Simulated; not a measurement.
input.yaml

```yaml
crystal:
  lattice:
    - [3.0906889801, -1.8184250995, -0.010752104]
    - [3.0906889801, 1.8184250995, -0.010752104]
    - [-1.7526757662, 0.0, 7.5166544156]
  atoms:
    - { symbol: F, position: [0.0593687897, 0.4923776308, 0.0908216868] }
    - { symbol: F, position: [0.5076223692, 0.9406312103, 0.4091783132] }
    - { symbol: F, position: [0.9406312103, 0.5076223692, 0.9091783132] }
    - { symbol: F, position: [0.4923776308, 0.0593687897, 0.5908216868] }
hamiltonian:
  xc: rpbe
  pseudopotentials:
    kind: paw
    paw:
      F: "pseudopotentials/F.paw"
basis:
  ecutwfc: 420
  fft_grid_basis: typed
kpoints:
  mp_grid: { grid: [9, 9, 4], shift: [0, 0, 0] }
magnetization:
  spin_polarized: false
scf:
  occupations: { method: fermi_dirac, width: 0.05 }
  lower_state_search: "off"
output:
  stress: true
```

Terminal output

```
Engine: dft, aarch64-unknown-linux-gnu
Pseudopotentials: kind: paw
Pseudopotential: F, paw, valence charge 7, recommended cutoff 420 eV (normal) 
Functional definition: RPBE
  parameter kappa = 0.804
  parameter beta = 0.06672455060314922
  exchange = rpbe_x(kappa = kappa, mu = beta*pi^2/3)
  correlation = pbe_c(beta = beta)
Crystal: 4 atoms, lattice volume = 84.421 Å³
Basis set: ecut = 420 eV, 1623 PW (Γ)
Bands: 18, of which v1, the nominal top of the filled ones, is band 14 counted from 1 (13 counted from 0)
Symmetry: 4 space group operations
Space group: C2/c (ITA 15), of the structure as read, at distance tolerance 4.4e-5 Å
k-points: 95 of 324
Non-local potential: F, projectors of the file, l = 0: 2, l = 1: 2, l = 2: 1
PAW form: soft (Blöchl's): semilocal exchange-correlation on the pseudo side does not see the compensation charge
PAW frozen core: F, regenerated for the run's functional, and the local potential with it (the file was generated under x = pbe(κ = 0.804, μ = 0.2195149727645171), c = pbe(β = 0.06672455060314922))
PAW one-centre angular grid: F, 110 points (default); XC on 64 Gauss nodes
Initial density: superposition of atomic densities (neutral atoms: chi_scale 0, normalization atom), corrected by the library's trained network
Initial wavefunctions: pseudopotential atomic-orbital guess
Functional: x = rpbe, c = pbe(β = 0.06672455060314922)
SCF iter   1: F=—  HF=-3231.199651 eV  |F-HF|=—  |Δ(HF+E_count)|=         —  Δρ=2.79e-3  dr2=2.75e-3  ethr=1.77e-3  ⟨swp⟩=4.4  Hψ=7825  notcnv=0
SCF iter   2: F=—  HF=-3231.197797 eV  |F-HF|=—  |Δ(HF+E_count)|=   1.85e-3  Δρ=1.22e-3  dr2=3.33e-4  ethr=9.82e-6  ⟨swp⟩=2.0  Hψ=3809  notcnv=0
SCF iter   3: F=—  HF=-3231.198057 eV  |F-HF|=—  |Δ(HF+E_count)|=   2.60e-4  Δρ=5.55e-4  dr2=4.96e-5  ethr=1.19e-6  ⟨swp⟩=2.0  Hψ=2853  notcnv=0
SCF iter   4: F=—  HF=-3231.198230 eV  |F-HF|=—  |Δ(HF+E_count)|=   1.73e-4  Δρ=2.44e-4  dr2=1.30e-5  ethr=1.77e-7  ⟨swp⟩=2.7  Hψ=3171  notcnv=0
SCF iter   5: F=—  HF=-3231.198264 eV  |F-HF|=—  |Δ(HF+E_count)|=   3.38e-5  Δρ=5.23e-5  dr2=5.40e-7  ethr=4.63e-8  ⟨swp⟩=2.9  Hψ=3453  notcnv=0
SCF iter   6: F=-3231.198266 eV  HF=-3231.198266 eV  |F-HF|=2.17e-8  |Δ(HF+E_count)|=   1.92e-6  Δρ=5.93e-6  dr2=7.15e-9  ethr=3.57e-10  ⟨swp⟩=4.0  Hψ=5588  notcnv=0
SCF 1 converged in 6 iterations: F = -3231.198266 eV  dr2 = 7.15e-9
SCF converged after 6 iterations
Free energy (F): -3231.198266 eV
Harris-Foulkes:  -3231.198266 eV  (|F-HF|=2.17e-8)
Internal energy: -3231.198266 eV  (E = F + TS)
E sigma→0 (E₀):  -3231.198266 eV
Fermi energy:    -3.036949 eV
--- Per-component energies (eV) ---
  E_band       = -367.579223
  E_kinetic    = 810.994630
  E_local      = -3210.877418  (includes V_loc(G=0)·N_el)
  E_nonlocal   = 289.884335
  E_hartree    = 1199.942575
  E_xc         = -315.575267
  E_vxc        = -402.262408  (∫ρ·V_xc dr)
  E_paw        = -802.948425  (= ΣΔE_a)
  E_vpaw       = -255.212354  (= ΣTr[D̂ρ^β])
  E_aug_tail   = 0.008487  (compensation charges beyond the density's cutoff)
  E_ewald      = -1202.535946
  E_core_change = -0.091236  (= ΣΔE_core)
  E_smearing   = -0.000000  (= −TS)
  E_closure    = 0.000000  (closes the sum)
  Σ components = -3231.198266   (vs F -3231.198266, Δ=0.00e0)
--- Stress (GPa, compression-positive) ---
        0.234601       0.000000       0.000021
        0.000000       0.482596      -0.000000
        0.000024      -0.000000       7.717677
  P = ⅓ Tr σ = 2.8116 GPa (28.116 kbar)
```

The RPBE equation of state behind this (4 atoms in its input) took 2.9 s (wall time) on 2 threads (processor not recorded). The program was a development build.
